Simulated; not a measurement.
Kick test of a cell of NaTaSe₂

It was reached by relaxing an invented guess, and it needn't be the stable form of this composition.

These are results of DFT PBE, scalar-relativistic, plane waves, PAW, not measurements. Plane waves to 420 eV, a k mesh through Γ of 12×12×4 on the computed 8-atom cell and Gaussian smearing (0.02 eV); no spin polarisation.

The cell below (8 atoms, space group P6_3/mmc (No. 194)) is relaxed within its symmetry.

```cif
data_structure
_symmetry_space_group_name_H-M 'P 1'
_symmetry_Int_Tables_number 1
_cell_length_a 3.5513
_cell_length_b 3.5513
_cell_length_c 15.0714
_cell_angle_alpha 90.000
_cell_angle_beta 90.000
_cell_angle_gamma 120.000
_cell_volume 164.61
loop_
_atom_site_label
_atom_site_type_symbol
_atom_site_fract_x
_atom_site_fract_y
_atom_site_fract_z
_atom_site_occupancy
Na1 Na 0.00000 0.00000 0.00000 1
Na2 Na 0.00000 0.00000 0.50000 1
Ta1 Ta 0.00000 0.00000 0.25000 1
Ta2 Ta 0.00000 0.00000 0.75000 1
Se1 Se 0.33333 0.66667 0.14061 1
Se2 Se 0.66667 0.33333 0.64061 1
Se3 Se 0.33333 0.66667 0.35940 1
Se4 Se 0.66667 0.33333 0.85940 1
```

For the test it was strained at random (σ = 1.5 % a component), the atoms were moved at random (σ = 0.15 Å), and all was relaxed again on a coarse 6×6×1 mesh (in the run’s order of axes) with 0.10 eV smearing, with no symmetry imposed.

Spin–orbit coupling, which can matter for Ta, is left out.

Q: Does it come back?

A: It returns, within 1 meV/atom of the unmoved cell on that mesh and with the same symmetry when read at 0.1 Å (C2/c at 0.01 Å, so small strains and shifts remain). So it is stable against the distortions that fit this cell and that this random move excites. Modes that don't fit the cell aren't tested.

Wall times with 8 atoms in the input, where recorded: PBE single point, 1.4 s; PBE cell relaxation (2 runs), 19 to 32 s each. They ran on 4 threads of Intel Xeon Platinum 8259CL (Skylake/Cascade Lake). Launch command: `dft run input.yaml --threads 4 --pin off --max-ram 8192MiB --backend cpu --events-out ev --progress --plain --runs-dir out`. The times give a sense of scale, and aren't a controlled comparison. The hosts were shared, so the times are rough. The program was a development build.
